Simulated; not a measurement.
# TaTe (Pm-3m): further runs

The runs below take TaTe through single point, with r2SCAN0, r2SCANh.

Everything below comes from runs of the program. Logs are shortened: lines on timing, memory, paths and dates and some standing lists are left out, and cuts for length are marked.

### 1 The crystal as given

It takes space group Pm-3m (No. 221, cubic). Conventional cell: a = 3.617 Å, b = 3.617 Å, c = 3.617 Å, α = 90.00°, β = 90.00°, γ = 90.00°. Around Ta (site symmetry m-3m) lie 8 Te at 3.13 Å. Around Te (site symmetry m-3m) lie 8 Ta at 3.13 Å.

The cell was built by a generator and needn't be a form met in nature.

### 2 Single point, r2SCAN0

Input file input:

```
crystal:
  lattice:
    - [3.61694559, 0.0, 0.0]
    - [0.0, 3.61694559, 0.0]
    - [0.0, 0.0, 3.61694559]
  atoms:
    - { symbol: Ta, position: [0.0, 0.0, 0.0] }
    - { symbol: Te, position: [0.5, 0.5, 0.5] }
hamiltonian:
  xc: r2scan0
  pseudopotentials: { kind: paw }
kpoints:
  mp_grid: { grid: [4, 4, 4] }
scf:
  occupations: { method: fermi_dirac, width: 0.05 }
output:
  forces: true
  stress: true
  eigenvalues: true
```

Potentials or basis: built-in PAW.

What it wrote:

```text
Warning: output.stress: scf.convergence.dr2_threshold = 1e-7 eV (the SCF's general default) is looser than the 2e-10 eV advised for a printed stress (1e-10 eV for each atom of the cell: 2). What an SCF threshold leaves in a stress goes as its square root, and in the free energy as the threshold itself, and one threshold admits the most on a small cell: of the crystals measured, under no hybrid functional and no lock of the moments, on runs that ended without the residual-converged pass, on stresses that held no estimate of that error, the worst erred by over 100 MPa in a component at 1e-7 eV an atom and by under 5 at 1e-10. Set scf.convergence.dr2_threshold to 2e-10 eV or tighter. The threshold is an SCF's pass mark: one that does not reach it within its budget of iterations ends unconverged, or closes short of it on a stop that the run arms, and scf.convergence.dr2_threshold's page says what that costs each kind of run
Warning: output.stress: scf.exx.energy_threshold = 1e-6 eV is looser than the 2e-8 eV advised for a stress under a hybrid functional (1e-8 eV for each atom of the cell: 2). Every SCF of the exchange loop can meet its threshold on dr2 while the loop round them stops early: no threshold on dr2 bounds what that leaves in the stress. Set scf.exx.energy_threshold to 2e-8 eV or tighter. The threshold is the loop's pass mark: a loop that does not reach it within its budget of cycles ends unconverged, and scf.exx.energy_threshold's page has the law
GPUs: using 1 of 1 available (devices: 1).
Engine: dft, x86_64-unknown-linux-gnu
Pseudopotentials: kind: paw
Pseudopotential: Ta, paw, valence charge 13, recommended cutoff 500 eV (meta_gga), Ta.paw
Pseudopotential: Te, paw, valence charge 16, recommended cutoff 500 eV (meta_gga), Te.paw
Functional definition: r2SCAN0
  parameter a = 0.25
  parameter k0 = 0.174
  parameter k1 = 0.065
  parameter a1 = 4.9479
  exchange = (1 - a)*r2scan_x(k0 = k0, k1 = k1, a1 = a1) + a*exact_x
  correlation = r2scan_c
device memory: the entry about to start is reckoned to put 0.6 GiB on a device that reports 41.5 GiB free (of which the cap on the GPU budget leaves the run 18.0 GiB)
GPU FFT provider: cuFFT
GPU libraries: cuBLAS 13.8.2, cuFFT 12.4.0, cuSOLVER 12.3.4
Crystal: 2 atoms, lattice volume = 47.318 Å³
Basis set: ecut = 500 eV, 1213 PW (Γ), exchange–correlation on 108×108×108 points (64 copies of the dense FFT grid, shifted against one another)
Bands: 19, of which v1, the nominal top of the filled ones, is band 15 counted from 1 (14 counted from 0)
Symmetry: 48 space group operations
Space group: Pm-3m (ITA 221), of the structure as read, at distance tolerance 3.6e-5 Å
k-points: 10 of 64
Non-local potential: Ta, projectors of the file, l = 0: 3, l = 1: 2, l = 2: 2, l = 3: 1
Non-local potential: Te, projectors of the file, l = 0: 2, l = 1: 2, l = 2: 2, l = 3: 2
PAW form: soft (Blöchl's): semilocal exchange-correlation on the pseudo side does not see the compensation charge
PAW frozen core: Ta, regenerated for the run's functional, and the local potential with it (the file was generated under x = pbe(κ = 0.804, μ = 0.2195149727645171), c = pbe(β = 0.06672455060314922))
PAW frozen core: Te, regenerated for the run's functional, and the local potential with it (the file was generated under x = pbe(κ = 0.804, μ = 0.2195149727645171), c = pbe(β = 0.06672455060314922))
PAW one-centre angular grid: Ta, 590 points (default); XC on 160 Gauss nodes
PAW one-centre angular grid: Te, 590 points (default); XC on 160 Gauss nodes
Initial density: superposition of atomic densities (neutral atoms: chi_scale 0, normalization atom), corrected by the library's trained network
Initial wavefunctions: pseudopotential atomic-orbital guess
GPU buffer pool allocated for 19683 grid points (all kernels)
GPU transforms: local potential and band sums: pruned to the plane-wave sphere, on 27×27×27
Functional: x = r2scan, c = r2scan; τ floored in thin density (d = 2e-4 eV/Å³), warm-up for x = 0.75 r2scan + 0.25 exact, c = r2scan; τ floored in thin density (d = 2e-4 eV/Å³)
SCF iter   1: F=—  HF=-16938.242366 eV  |F-HF|=—  |Δ(HF+E_count)|=         —  Δρ=9.47e-3  dr2=3.66e-2  dr2_τ=1.15e-2  ethr=1.77e-3  ⟨swp⟩=6.0  Hψ=749  notcnv=0
preconditioner: auto → none  [insulator: Δε(μ)=0.427 eV  Ē_g=7.347 eV  σ=0.050 eV  W_gap=0.97  n_scr=18 (ndim 8)  ℏωp=17.9 eV  f_vac=0.000  D(μ)=0.18/eV (n_scr^D=0)]
SCF iter   2: F=—  HF=-16938.283970 eV  |F-HF|=—  |Δ(HF+E_count)|=   4.16e-2  Δρ=5.72e-3  dr2=1.12e-2  dr2_τ=2.70e-3  ethr=1.26e-4  ⟨swp⟩=4.2  Hψ=542  notcnv=0  defer=1
SCF iter   3: F=—  HF=-16938.284179 eV  |F-HF|=—  |Δ(HF+E_count)|=   2.09e-4  Δρ=3.71e-3  dr2=3.04e-3  dr2_τ=1.10e-4  ethr=3.87e-5  ⟨swp⟩=3.3  Hψ=452  notcnv=0
iter 4 solved again at ethr=7.59e-7 eV; its pass at ethr=1.05e-5 eV (dr2=2.20e-4 eV) is discarded
SCF iter   4: F=—  HF=-16938.285982 eV  |F-HF|=—  |Δ(HF+E_count)|=   1.80e-3  Δρ=1.05e-3  dr2=2.21e-4  dr2_τ=2.33e-5  ethr=7.59e-7  ⟨swp⟩=2.5  Hψ=756  notcnv=0
SCF iter   5: F=—  HF=-16938.286072 eV  |F-HF|=—  |Δ(HF+E_count)|=   9.00e-5  Δρ=1.89e-4  dr2=2.31e-5  dr2_τ=4.40e-7  ethr=7.59e-7  ⟨swp⟩=3.5  Hψ=414  notcnv=0
SCF iter   6: F=—  HF=-16938.286069 eV  |F-HF|=—  |Δ(HF+E_count)|=   2.43e-6  Δρ=5.75e-5  dr2=1.92e-6  dr2_τ=5.60e-8  ethr=7.97e-8  ⟨swp⟩=3.0  Hψ=385  notcnv=0
SCF iter   7: F=-16938.286070 eV  HF=-16938.286070 eV  |F-HF|=1.49e-8  |Δ(HF+E_count)|=   5.55e-7  Δρ=6.95e-6  dr2=1.97e-8  dr2_τ=1.01e-8  ethr=6.63e-9  ⟨swp⟩=3.0  Hψ=447  notcnv=0
SCF 1 converged in 7 iterations: F = -16938.286070 eV  dr2 = 1.97e-8
device memory: the entry about to start is reckoned to put 1.2 GiB on a device that reports 40.3 GiB free (of which the cap on the GPU budget leaves the run 18.0 GiB)
GPU FFT provider: cuFFT
GPU libraries: cuBLAS 13.8.2, cuFFT 12.4.0, cuSOLVER 12.3.4
Initial density: handed on by an earlier stage of this run
Initial wavefunctions: those handed on with the density
GPU buffer pool allocated for 19683 grid points (all kernels)
GPU transforms: local potential and band sums: pruned to the plane-wave sphere, on 27×27×27
Functional: x = 0.75 r2scan + 0.25 exact, c = r2scan; τ floored in thin density (d = 2e-4 eV/Å³)
Exchange kernel: α = 0.2500, full range, Wigner–Seitz truncation, v(0) = 7173.7594 eV·Å³, q-mesh 4×4×4, nearest image of the exchange supercell L = 14.47 Å, pair-density grid 18×18×18, without the augmentation charges, whose exchange is taken in its separable form by FFT convolution over the k-point mesh (sized by the pseudopotential files, 27×27×27 at the most), smooth part of the exact exchange by density-matrix convolution in up to 2.12 GiB of GPU memory as planned if the GPU has room (build and FFT work areas not counted)
Frozen-core exchange: fock
iter 1 solved again at ethr=1.40e-4 eV; its pass at ethr=1.00e-1 eV (dr2=4.05e-2 eV) is discarded
SCF iter   1: F=—  HF=-16933.840891 eV  |F-HF|=—  |Δ(HF+E_count)|=         —  Δρ=7.00e-3  dr2=4.89e-2  dr2_τ=6.30e-3  ethr=1.40e-4  ⟨swp⟩=4.1  Hψ=854  notcnv=0
preconditioner: auto → none  [insulator: Δε(μ)=0.894 eV  Ē_g=9.014 eV  σ=0.050 eV  W_gap=1.00  n_scr=18 (ndim 8)  ℏωp=17.9 eV  f_vac=0.000  D(μ)=0.00/eV (n_scr^D=0)]
SCF iter   2: F=—  HF=-16933.828596 eV  |F-HF|=—  |Δ(HF+E_count)|=   1.23e-2  Δρ=2.01e-3  dr2=3.09e-3  dr2_τ=1.42e-3  ethr=1.40e-4  ⟨swp⟩=3.0  Hψ=499  notcnv=0
SCF iter   3: F=—  HF=-16933.830008 eV  |F-HF|=—  |Δ(HF+E_count)|=   1.41e-3  Δρ=1.20e-3  dr2=7.37e-4  dr2_τ=6.58e-5  ethr=8.62e-6  ⟨swp⟩=2.8  Hψ=351  notcnv=0
SCF iter   4: F=—  HF=-16933.829941 eV  |F-HF|=—  |Δ(HF+E_count)|=   6.70e-5  Δρ=4.78e-4  dr2=2.34e-4  dr2_τ=6.12e-6  ethr=2.48e-6  ⟨swp⟩=3.1  Hψ=401  notcnv=0
SCF iter   5: F=-16933.829861 eV  HF=-16933.829861 eV  |F-HF|=6.75e-7  |Δ(HF+E_count)|=   7.99e-5  Δρ=1.05e-4  dr2=3.53e-6  dr2_τ=5.66e-7  ethr=7.61e-7  ⟨swp⟩=3.0  Hψ=384  notcnv=0
SCF 2 stopped early in 5 iterations: F = -16933.829861 eV  dr2 = 3.53e-6
hybrid outer 1: dexx = +6.708e-3 eV, tail = 3.19e-5 eV
GPU FFT provider: cuFFT
GPU libraries: cuBLAS 13.8.2, cuFFT 12.4.0, cuSOLVER 12.3.4
GPU buffer pool allocated for 19683 grid points (all kernels)
GPU transforms: local potential and band sums: pruned to the plane-wave sphere, on 27×27×27
Exchange kernel: α = 0.2500, full range, Wigner–Seitz truncation, v(0) = 7173.7594 eV·Å³, q-mesh 4×4×4, nearest image of the exchange supercell L = 14.47 Å, pair-density grid 18×18×18, without the augmentation charges, whose exchange is taken in its separable form by FFT convolution over the k-point mesh (sized by the pseudopotential files, 27×27×27 at the most), smooth part of the exact exchange by density-matrix convolution in up to 2.12 GiB of GPU memory as planned if the GPU has room (build and FFT work areas not counted)
Frozen-core exchange: fock
SCF iter   1: F=—  HF=-16933.829910 eV  |F-HF|=—  |Δ(HF+E_count)|=         —  Δρ=6.80e-5  dr2=3.25e-6  dr2_τ=4.76e-7  ethr=5.50e-7  ⟨swp⟩=3.9  Hψ=438  notcnv=0
preconditioner: auto → none  [insulator: Δε(μ)=0.931 eV  Ē_g=8.915 eV  σ=0.050 eV  W_gap=1.00  n_scr=18 (ndim 8)  ℏωp=17.9 eV  f_vac=0.000  D(μ)=0.00/eV (n_scr^D=0)]
SCF iter   2: F=—  HF=-16933.829909 eV  |F-HF|=—  |Δ(HF+E_count)|=   7.00e-7  Δρ=3.37e-5  dr2=3.47e-7  dr2_τ=7.76e-8  ethr=1.10e-8  ⟨swp⟩=3.4  Hψ=401  notcnv=0
SCF iter   3: F=—  HF=-16933.829909 eV  |F-HF|=—  |Δ(HF+E_count)|=   1.15e-7  Δρ=2.02e-5  dr2=8.90e-8  dr2_τ=6.90e-9  ethr=1.00e-9  ⟨swp⟩=3.2  Hψ=363  notcnv=0
SCF iter   4: F=—  HF=-16933.829909 eV  |F-HF|=—  |Δ(HF+E_count)|=   2.76e-9  Δρ=6.39e-6  dr2=4.89e-8  dr2_τ=2.92e-9  ethr=3.00e-10  ⟨swp⟩=3.2  Hψ=421  notcnv=0
SCF iter   5: F=-16933.829909 eV  HF=-16933.829909 eV  |F-HF|=3.87e-9  |Δ(HF+E_count)|=   1.72e-8  Δρ=1.86e-6  dr2=4.32e-9  dr2_τ=3.12e-11  ethr=1.61e-10  ⟨swp⟩=3.0  Hψ=372  notcnv=0
SCF 3 converged in 5 iterations: F = -16933.829909 eV  dr2 = 4.32e-9
  Residual-converged pass: ⟨swp⟩=3.1  Hψ=477  notcnv=0  max |occ|·‖R‖ = 2.4e-6 eV (tolerance 2.4e-6 eV)  dr2=4.07e-9  dr2_τ=4.09e-11  dr2_onsite=1.41e-10  max |Δocc| = 1.2e-13
hybrid outer 2: dexx = +3.214e-7 eV, tail = 1.35e-8 eV, Δε = 1.98e-3 eV (about 7.45e-5 eV left of the loop's levels)
hybrid SCF converged: 2 outer / 10 inner (+7 warm-up), last move |dexx| = 3.21e-7 eV, tail = 1.35e-8 eV
Stability not checked: this state was not tested for a lower state beside it, because the functional holds exact exchange (a hybrid, or Hartree-Fock), whose exchange loop this test does not read (fock_operator; see scf.lower_state_search)
Free energy (F): -16933.829909 eV
Frozen-core exchange: fock
Harris-Foulkes:  -16933.829909 eV  (|F-HF|=3.87e-9)
Internal energy: -16933.829883 eV  (E = F + TS)
E sigma→0 (E₀):  -16933.829896 eV
Entropy (-TS):   -0.000027 eV (-0.013 meV/atom)
Fermi energy:    15.086266 eV
--- Per-component energies (eV) ---
  E_band       = -437.495550
  E_kinetic    = 538.988499
  E_local      = -1579.353369  (includes V_loc(G=0)·N_el)
  E_nonlocal   = -296.566644
  E_hartree    = 892.170340
  E_xc         = -246.038563
  E_vxc        = -252.691759  (∫ρ·V_xc dr)
  E_exx        = -92.196652  (= α·E_x^exact, valence–valence)
  E_paw        = -13082.616374  (= ΣΔE_a)
  E_vpaw       = -459.976292  (= ΣTr[D̂ρ^β])
  E_aug_tail   = 0.000051  (compensation charges beyond the density's cutoff)
  E_vtau       = 12.156668  (kinetic-family band-sum trace: ∫τ·v_τ [+ j·A + Jᵃ·Aᵃ] dr)
  E_ewald      = -3064.413258
  E_core_change = -3.803914  (= ΣΔE_core)
  E_smearing   = -0.000027  (= −TS)
  E_closure    = 0.000000  (closes the sum)
  Σ components = -16933.829909   (vs F -16933.829909, Δ=-3.64e-12)
--- Forces (eV/Å), atoms counted from 1 ---
  atom   1  Ta     0.00000000     0.00000000     0.00000000
  atom   2  Te     0.00000000    -0.00000000     0.00000000
  max |Σ_I F_I| component: 1.05e-29 eV/Å
--- Stress (GPa, compression-positive) ---
      -21.224952       0.000000       0.000000
        0.000000     -21.224952       0.000000
        0.000000       0.000000     -21.224952
  P = ⅓ Tr σ = -21.2250 GPa (-212.250 kbar)
--- Band table (eV; the first three rows and the last of 10) ---
  k-point 0: bands = ["-60.0171", "-26.6912", "-26.6912", "-26.6823", "-26.6823", "-26.6823", "-24.5056", "-24.5056", "-24.5056", "-1.3627", "11.4249", "11.4249", "12.4273", "12.4273", "12.4273", "16.2197", "16.7587", "16.7587", "16.7587"]
  k-point 1: bands = ["-60.0149", "-26.6908", "-26.6867", "-26.6867", "-26.6834", "-26.6821", "-24.5548", "-24.4945", "-24.4945", "-0.6808", "7.9370", "11.7570", "11.8053", "11.8053", "14.0689", "16.8856", "17.9560", "17.9560", "18.9713"]
  k-point 2: bands = ["-60.0140", "-26.6910", "-26.6910", "-26.6905", "-26.6817", "-26.6755", "-24.6099", "-24.4849", "-24.4849", "0.3244", "5.4651", "11.3112", "11.3112", "12.1286", "17.0244", "17.3628", "19.5657", "19.9237", "19.9237"]
  k-point 9: bands = ["-60.0077", "-26.7002", "-26.7002", "-26.7002", "-26.6659", "-26.6659", "-24.5833", "-24.5833", "-24.5833", "2.5018", "7.7300", "7.7300", "7.7300", "16.3453", "16.3453", "16.3453", "17.8025", "17.8025", "19.4379"]
```

Run time: 8.4 s. Hardware: 1 × NVIDIA H100 80GB HBM3 with 2 threads of AMD EPYC 7R13 (Zen 3), shared host; peak memory 1.9 GiB.

What came out:

```yaml
Free_energy: -16933.8299 eV
Pressure: -21.2 GPa
Band_gap_on_the_k_mesh: none (metal or under the smearing width)
```

Levels at points of the mesh, in eV from the Fermi level:
```csv
k point,band 12,band 13,band 14,band 15,band 16,band 17
"(0.00, 0.00, 0.00)",-3.66,-2.66,-2.66,-2.66,1.13,1.67
"(0.00, 0.00, -0.50)",-3.78,-3.78,-2.96,1.94,2.28,4.48
"(0.00, -0.50, -0.50)",-6.96,-4.39,-0.73,-0.45,-0.45,1.41
"(-0.50, -0.50, -0.50)",-7.36,-7.36,1.26,1.26,1.26,2.72
```

Caveat: the k mesh is coarse (spacing up to 0.43 Å⁻¹), so the values aren't converged, least of all with exact exchange; so large a pressure means that the cell lies far from this level's equilibrium, or that cutoff or potentials fall short; the PAW data sets come from PBE, with cores solved anew for the run's functional, which leaves a small shift of forces and pressure; the thresholds are loose for stress. Spin-orbit coupling is left out, which matters for the levels of Ta, Te.

### 3 Single point, r2SCANh

input, as its differences from that of step 2:

```diff
@@ -9,3 +9,3 @@
 hamiltonian:
-  xc: r2scan0
+  xc: r2scanh
   pseudopotentials: { kind: paw }
```

Potentials or basis: built-in PAW.

What it wrote:

```text
Warning: output.stress: scf.convergence.dr2_threshold = 1e-7 eV (the SCF's general default) is looser than the 2e-10 eV advised for a printed stress (1e-10 eV for each atom of the cell: 2). What an SCF threshold leaves in a stress goes as its square root, and in the free energy as the threshold itself, and one threshold admits the most on a small cell: of the crystals measured, under no hybrid functional and no lock of the moments, on runs that ended without the residual-converged pass, on stresses that held no estimate of that error, the worst erred by over 100 MPa in a component at 1e-7 eV an atom and by under 5 at 1e-10. Set scf.convergence.dr2_threshold to 2e-10 eV or tighter. The threshold is an SCF's pass mark: one that does not reach it within its budget of iterations ends unconverged, or closes short of it on a stop that the run arms, and scf.convergence.dr2_threshold's page says what that costs each kind of run
[... 112 lines left out ...]
        0.000000       0.000000     -19.481397
  P = ⅓ Tr σ = -19.4814 GPa (-194.814 kbar)
--- Band table (eV; the first three rows and the last of 10) ---
  k-point 0: bands = ["-57.7239", "-24.9870", "-24.9870", "-24.9762", "-24.9762", "-24.9762", "-22.9612", "-22.9612", "-22.9612", "-0.2937", "11.9779", "11.9779", "12.8069", "12.8069", "12.8069", "15.8670", "16.2826", "16.2826", "16.2826"]
  k-point 1: bands = ["-57.7224", "-24.9866", "-24.9805", "-24.9805", "-24.9792", "-24.9759", "-23.0049", "-22.9529", "-22.9529", "0.3475", "8.6031", "12.2012", "12.2012", "12.2902", "14.2803", "16.3870", "17.4585", "17.4585", "18.5206"]
  k-point 2: bands = ["-57.7214", "-24.9863", "-24.9848", "-24.9848", "-24.9756", "-24.9714", "-23.0509", "-22.9453", "-22.9453", "1.2850", "6.2776", "11.7395", "11.7395", "12.6541", "16.4984", "17.0083", "19.2153", "19.2994", "19.2994"]
  k-point 9: bands = ["-57.7164", "-24.9934", "-24.9934", "-24.9934", "-24.9619", "-24.9619", "-23.0232", "-23.0232", "-23.0232", "3.3350", "8.3704", "8.3704", "8.3704", "16.1736", "16.1736", "16.1736", "17.4301", "17.4301", "18.9634"]
```

It took 7.5 s on 1 × NVIDIA H100 80GB HBM3 with 2 threads of AMD EPYC 7R13 (Zen 3), shared host; peak memory 1.9 GiB.

What came out:

| Quantity | Value |
| --- | --- |
| Free energy | -16936.4805 eV |
| Pressure | -19.5 GPa |
| Band gap on the k mesh | none (metal or under the smearing width) |

Levels at points of the mesh, in eV from the Fermi level:
| k point | band 12 | band 13 | band 14 | band 15 | band 16 | band 17 |
| --- | --- | --- | --- | --- | --- | --- |
| (0.00, 0.00, 0.00) | -2.98 | -2.15 | -2.15 | -2.15 | 0.91 | 1.32 |
| (0.00, 0.00, -0.50) | -3.22 | -3.22 | -2.30 | 1.54 | 2.05 | 4.26 |
| (0.00, -0.50, -0.50) | -6.19 | -3.70 | -0.38 | -0.31 | -0.31 | 1.08 |
| (-0.50, -0.50, -0.50) | -6.59 | -6.59 | 1.22 | 1.22 | 1.22 | 2.47 |

Caveat: the k mesh is coarse (spacing up to 0.43 Å⁻¹), so the values aren't converged, least of all with exact exchange; so large a pressure means that the cell lies far from this level's equilibrium, or that cutoff or potentials fall short; the PAW data sets come from PBE, with cores solved anew for the run's functional, which leaves a small shift of forces and pressure; the thresholds are loose for stress.
